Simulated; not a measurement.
Hf5Cl2: competing structures

Theory: DFT PBE, scalar-relativistic, plane waves, PAW. Settings: cutoff 420 eV, Γ-centred meshes spaced at most about 0.3 Å⁻¹, and about 0.25 Å⁻¹ or finer for metals (2π included), Gaussian smearing. No spin polarisation.

Formation energies are uncorrected and refer to the elements' standard structures at the same level (Cl₂ as a molecule).

Temperature and zero-point effects are left out. Larger cells and other orderings weren't all tried, so the list isn't exhaustive. These runs have no spin–orbit coupling, which can matter for Hf.

Invented guesses were relaxed alike, and ends that match in structure were merged. ΔE counts from the first row. Coordination counts Hf atoms around Cl (those within 1.25 times the shortest such distance or 1.15 times the sum of covalent radii, 1.27 where that leaves under three). The ends were matched against large subsets of the Crystallography Open Database and the Materials Project, so a missing match doesn't prove that a structure is unreported.

```json
{"#": "1", "reached from": "a cell proposed by chemical analogy", "type and space group": "P6_3/mmc (No. 194)", "atoms": "14", "Å³/atom": "23.7", "coordination": "Cl 3", "ΔE (meV/atom)": "0", "gap on mesh (eV)": "0.00", "in databases": "no match"}
{"#": "2", "reached from": "a cell proposed by chemical analogy", "type and space group": "R-3m (No. 166)", "atoms": "7", "Å³/atom": "23.7", "coordination": "Cl 3", "ΔE (meV/atom)": "29", "gap on mesh (eV)": "0.00", "in databases": "no match"}
{"#": "3", "reached from": "a cell proposed by chemical analogy", "type and space group": "P-3m1 (No. 164)", "atoms": "7", "Å³/atom": "23.5", "coordination": "Cl 3", "ΔE (meV/atom)": "62", "gap on mesh (eV)": "0.00", "in databases": "no match"}
```

The lowest: Space group P6_3/mmc (No. 194), hexagonal, a = 3.294 Å, c = 35.263 Å. Hf on a site of symmetry 3m is surrounded by 3 Cl at 2.62 Å, 3 Hf at 3.07 Å and 6 Hf at 3.29 Å; around Hf on a site of symmetry -6m2 lie 12 Hf at 3.16–3.29 Å; around Hf on a second site of symmetry 3m lie 12 Hf at 3.07–3.29 Å; Cl is surrounded by 3 Hf at 2.62 Å and 6 Cl at 3.29 Å. Its energy over the elements is −0.69 eV/atom. It lies below the elements, which doesn't yet make it stable against other compounds or structures. An observed structure of this formula, if there is one, may be missing.

```yaml
crystal:
  lattice:
    - [3.29388, 0.00000, 0.00000]
    - [-1.64694, 2.85258, 0.00000]
    - [0.00000, 0.00000, 35.26312]
  atoms:
    - { symbol: Hf, position: [0.33333, 0.66667, 0.11015] }
    - { symbol: Hf, position: [0.33333, 0.66667, 0.25000] }
    - { symbol: Hf, position: [0.00000, 0.00000, 0.17845] }
    - { symbol: Hf, position: [0.33333, 0.66667, 0.38985] }
    - { symbol: Hf, position: [0.00000, 0.00000, 0.32155] }
    - { symbol: Hf, position: [0.66667, 0.33333, 0.88985] }
    - { symbol: Hf, position: [0.00000, 0.00000, 0.82155] }
    - { symbol: Hf, position: [0.66667, 0.33333, 0.61015] }
    - { symbol: Hf, position: [0.66667, 0.33333, 0.75000] }
    - { symbol: Hf, position: [0.00000, 0.00000, 0.67845] }
    - { symbol: Cl, position: [0.66667, 0.33333, 0.05921] }
    - { symbol: Cl, position: [0.66667, 0.33333, 0.44079] }
    - { symbol: Cl, position: [0.33333, 0.66667, 0.94079] }
    - { symbol: Cl, position: [0.33333, 0.66667, 0.55921] }
```

The second: Space group R-3m (No. 166), trigonal, a = 3.279 Å, c = 53.337 Å. Hf on a site of symmetry 3m is surrounded by 3 Cl at 2.61 Å, 3 Hf at 3.08 Å and 6 Hf at 3.28 Å; Hf on a site of symmetry -3m is surrounded by 12 Hf at 3.20–3.28 Å; around Hf on a second site of symmetry 3m lie 12 Hf at 3.08–3.28 Å; Cl has 3 Hf at 2.61 Å and 6 Cl at 3.28 Å. Counting Hf atoms around Cl, the first and the second both have Cl 3. Cells relaxed within their symmetry can be saddle points. Some types were kept out of the candidates beforehand, so the set may lack a known form.
